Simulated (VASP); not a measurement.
# BAs: electron-phonon matrix elements along a path, 4 variants

BAs, F-43m (no. 216), 2 atoms in the cell. LDA, electron-phonon matrix elements; PAW potentials As, B (LDA set).

| Variation | Matrix elements (ELPH_DECOMPOSE) | Coupling from Gamma to X, over all modes and the final bands (meV) | Coupling from Gamma to L, over all modes and the final bands (meV) | Coupling from Gamma to K, over all modes and the final bands (meV) | Coupling from Gamma to W, over all modes and the final bands (meV) | Final bands summed | Time (s) |
|---|---|---|---|---|---|---|---|
| highest valence state at Gamma | VDPR | 392 | 454 | 384 | 369 | 4 | 1996 |
| lowest conduction state at Gamma | VDPR | 451 | 484 | 458 | 446 | 4 | 1996 |
| highest valence state at Gamma, pseudo matrix elements | VDQ | 384 | 445 | 376 | 361 | 4 | 1995 |
| lowest conduction state at Gamma, pseudo matrix elements | VDQ | 451 | 485 | 460 | 449 | 4 | 1996 |

Limits: Values that sum over different numbers of final bands can't be compared.

## Input of the first row

INCAR.step1:
```
SYSTEM = BAs
  PREC = Accurate
  ENCUT = 420
  EDIFF = 1E-8
  LREAL = .FALSE.
  LASPH = .TRUE.
  LWAVE = .FALSE.
  LCHARG = .FALSE.
  ALGO = Normal
  NELM = 100
  ISMEAR = 0
  SIGMA = 0.01
  EFERMI = MIDGAP
  GGA = CA
  IBRION = 2
  ISIF = 3
  NSW = 60
  EDIFFG = -0.001
```

INCAR.step2, as INCAR.step1 but for:
```
- IBRION = 2
- ISIF = 3
- NSW = 60
- EDIFFG = -0.001
+ LEPSILON = .TRUE.
```

INCAR.step3:
```
SYSTEM = BAs
  PREC = Accurate
  ENCUT = 420
  EDIFF = 1E-7
  LREAL = .FALSE.
  LASPH = .TRUE.
  LWAVE = .FALSE.
  LCHARG = .FALSE.
  ALGO = Normal
  NELM = 100
  ISMEAR = 0
  SIGMA = 0.01
  EFERMI = MIDGAP
  GGA = CA
  IBRION = 6
  NFREE = 2
  POTIM = 0.015
  NSW = 1
  ELPH_POT_GENERATE = .TRUE.
  ELPH_POT_LATTICE = 0.0000000000 2.3712450240 2.3712450240 2.3712450240 0.0000000000 2.3712450240 2.3712450240 2.3712450240 0.0000000000
  PHON_DIELECTRIC = 9.67555 0.00000 0.00000 0.00000 9.67555 0.00000 0.00000 0.00000 9.67555
  PHON_BORN_CHARGES = 0.55872 0.00000 0.00000 0.00000 0.55872 0.00000 0.00000 0.00000 0.55872 -0.55872 0.00000 0.00000 0.00000 -0.55872 0.00000 0.00000 0.00000 -0.55872
  KPAR = 2
```

INCAR.step4:
```
SYSTEM = BAs
  PREC = Accurate
  ENCUT = 420
  EDIFF = 1E-8
  LREAL = .FALSE.
  LASPH = .TRUE.
  LWAVE = .FALSE.
  LCHARG = .FALSE.
  ALGO = Normal
  NELM = 100
  ISMEAR = 0
  SIGMA = 0.01
  EFERMI = MIDGAP
  GGA = CA
  ELPH_RUN = .TRUE.
  ELPH_DRIVER = MELS
  ELPH_DECOMPOSE = VDPR
  ELPH_SELFEN_IKPT = 1
  ELPH_SELFEN_BAND_START = 1
  ELPH_SELFEN_BAND_STOP = 4
  ELPH_NBANDS = 4
  ELPH_IGNORE_IMAG_PHONONS = .TRUE.
```

KPOINTS.step1:
```
k-points
0
Gamma
  11 11 11
```

KPOINTS.step2:
```
k-points
0
Gamma
  12 12 12
```

KPOINTS.step3:
```
Automatic mesh
0
Gamma
  2 2 2
  0 0 0
```

KPOINTS.step4:
```
k-points
0
Gamma
  7 7 7
```

KPOINTS_ELPH:
```
path GXWKGLUWLK,UX
11
line-mode
reciprocal
 0.0000000000  0.0000000000  0.0000000000  G
 0.5000000000  0.0000000000  0.5000000000  X

 0.5000000000  0.0000000000  0.5000000000  X
 0.5000000000  0.2500000000  0.7500000000  W

 0.5000000000  0.2500000000  0.7500000000  W
 0.3750000000  0.3750000000  0.7500000000  K

 0.3750000000  0.3750000000  0.7500000000  K
[... 10 lines left out ...]

 0.5000000000  0.2500000000  0.7500000000  W
 0.5000000000  0.5000000000  0.5000000000  L

 0.5000000000  0.5000000000  0.5000000000  L
 0.3750000000  0.3750000000  0.7500000000  K

 0.6250000000  0.2500000000  0.6250000000  U
 0.5000000000  0.0000000000  0.5000000000  X
```

POSCAR.step1:
```
BAs
1.0
    0.0000000000      2.3885000000      2.3885000000
    2.3885000000      0.0000000000      2.3885000000
    2.3885000000      2.3885000000      0.0000000000
As B
1 1
Direct
    0.7500000000      0.7500000000      0.7500000000
    0.0000000000      0.0000000000      0.0000000000
```

POSCAR.step2:
```
As B
 1.0000000000000000
     0.0000000000000000    2.3712450239886107    2.3712450239886107
     2.3712450239886107    0.0000000000000000    2.3712450239886107
     2.3712450239886107    2.3712450239886107   -0.0000000000000000
 As  B
   1   1
Direct
  0.7500000000000000  0.7500000000000000  0.7500000000000001
  0.0000000000000000  0.0000000000000000 -0.0000000000000000
```

POSCAR.step3:
```
As B
 1.0000000000000000
     0.0000000000000000    7.1137350719658325    7.1137350719658325
     7.1137350719658325    0.0000000000000000    7.1137350719658325
     7.1137350719658325    7.1137350719658325    0.0000000000000000
 As  B
  27  27
Direct
  0.2500000000000000  0.2500000000000000  0.2499999999999999
  0.2500000000000001  0.2500000000000001  0.5833333333333333
  0.2500000000000003  0.2500000000000003  0.9166666666666663
  0.2500000000000001  0.5833333333333334  0.2499999999999998
  0.2500000000000001  0.5833333333333333  0.5833333333333333
  0.2500000000000002  0.5833333333333331  0.9166666666666664
  0.2500000000000001  0.9166666666666667  0.2499999999999998
  0.2500000000000002  0.9166666666666667  0.5833333333333330
  0.2500000000000003  0.9166666666666667  0.9166666666666663
  0.5833333333333334  0.2500000000000001  0.2499999999999998
  0.5833333333333333  0.2500000000000001  0.5833333333333333
  0.5833333333333331  0.2500000000000002  0.9166666666666664
  0.5833333333333334  0.5833333333333334  0.2499999999999998
  0.5833333333333334  0.5833333333333334  0.5833333333333329
  0.5833333333333334  0.5833333333333334  0.9166666666666662
  0.5833333333333334  0.9166666666666667  0.2499999999999998
  0.5833333333333331  0.9166666666666666  0.5833333333333331
  0.5833333333333331  0.9166666666666666  0.9166666666666664
  0.9166666666666669  0.2500000000000002  0.2499999999999997
  0.9166666666666667  0.2500000000000002  0.5833333333333330
  0.9166666666666667  0.2500000000000003  0.9166666666666663
  0.9166666666666669  0.5833333333333335  0.2499999999999997
  0.9166666666666667  0.5833333333333333  0.5833333333333330
  0.9166666666666667  0.5833333333333333  0.9166666666666663
  0.9166666666666669  0.9166666666666669  0.2499999999999997
  0.9166666666666667  0.9166666666666667  0.5833333333333330
  0.9166666666666667  0.9166666666666667  0.9166666666666663
  0.0000000000000000  0.0000000000000000 -0.0000000000000000
  0.0000000000000000  0.0000000000000000  0.3333333333333333
  0.0000000000000000  0.0000000000000000  0.6666666666666666
  0.0000000000000000  0.3333333333333334 -0.0000000000000000
  0.0000000000000000  0.3333333333333333  0.3333333333333333
 -0.0000000000000001  0.3333333333333331  0.6666666666666667
  0.0000000000000001  0.6666666666666669 -0.0000000000000001
 -0.0000000000000001  0.6666666666666666  0.3333333333333334
  0.0000000000000000  0.6666666666666666  0.6666666666666666
  0.3333333333333334  0.0000000000000000 -0.0000000000000000
  0.3333333333333333  0.0000000000000000  0.3333333333333333
  0.3333333333333331 -0.0000000000000001  0.6666666666666667
  0.3333333333333334  0.3333333333333334 -0.0000000000000001
  0.3333333333333335  0.3333333333333335  0.3333333333333331
  0.3333333333333334  0.3333333333333334  0.6666666666666666
  0.3333333333333335  0.6666666666666669 -0.0000000000000002
  0.3333333333333333  0.6666666666666667  0.3333333333333333
  0.3333333333333337  0.6666666666666670  0.6666666666666663
  0.6666666666666669  0.0000000000000001 -0.0000000000000001
  0.6666666666666666 -0.0000000000000001  0.3333333333333334
  0.6666666666666666  0.0000000000000000  0.6666666666666666
  0.6666666666666669  0.3333333333333335 -0.0000000000000002
  0.6666666666666670  0.3333333333333334  0.3333333333333332
  0.6666666666666671  0.3333333333333339  0.6666666666666662
  0.6666666666666669  0.6666666666666669 -0.0000000000000002
  0.6666666666666667  0.6666666666666667  0.3333333333333333
  0.6666666666666671  0.6666666666666671  0.6666666666666662
```

Commands (each step's output is kept before the next begins):
```
cat potpaw_LDA.64/As/POTCAR potpaw_LDA.64/B/POTCAR > POTCAR
cp INCAR.step1 INCAR
cp KPOINTS.step1 KPOINTS
cp POSCAR.step1 POSCAR
mpirun -np 4 vasp_std > vasp.out
cp CONTCAR POSCAR
cp INCAR.step2 INCAR
cp KPOINTS.step2 KPOINTS
cp POSCAR.step2 POSCAR
mpirun -np 4 vasp_std > vasp.out
cp INCAR.step3 INCAR
cp KPOINTS.step3 KPOINTS
cp POSCAR.step3 POSCAR
mpirun -np 4 vasp_std > vasp.out
cp CONTCAR_ELPH POSCAR
cp INCAR.step4 INCAR
cp KPOINTS.step4 KPOINTS
mpirun -np 4 vasp_std > vasp.out
```

Changes of the last row against the first:
```
(step 4)
- ELPH_DECOMPOSE = VDPR
- ELPH_SELFEN_BAND_STOP = 4
- ELPH_NBANDS = 4
+ ELPH_DECOMPOSE = VDQ
+ ELPH_SELFEN_BAND_STOP = 8
+ ELPH_NBANDS = 8
```

VASP 6.6.1 took 1996 s on 4 cores (Intel Xeon 6975P-C (Granite Rapids)), a shared host.
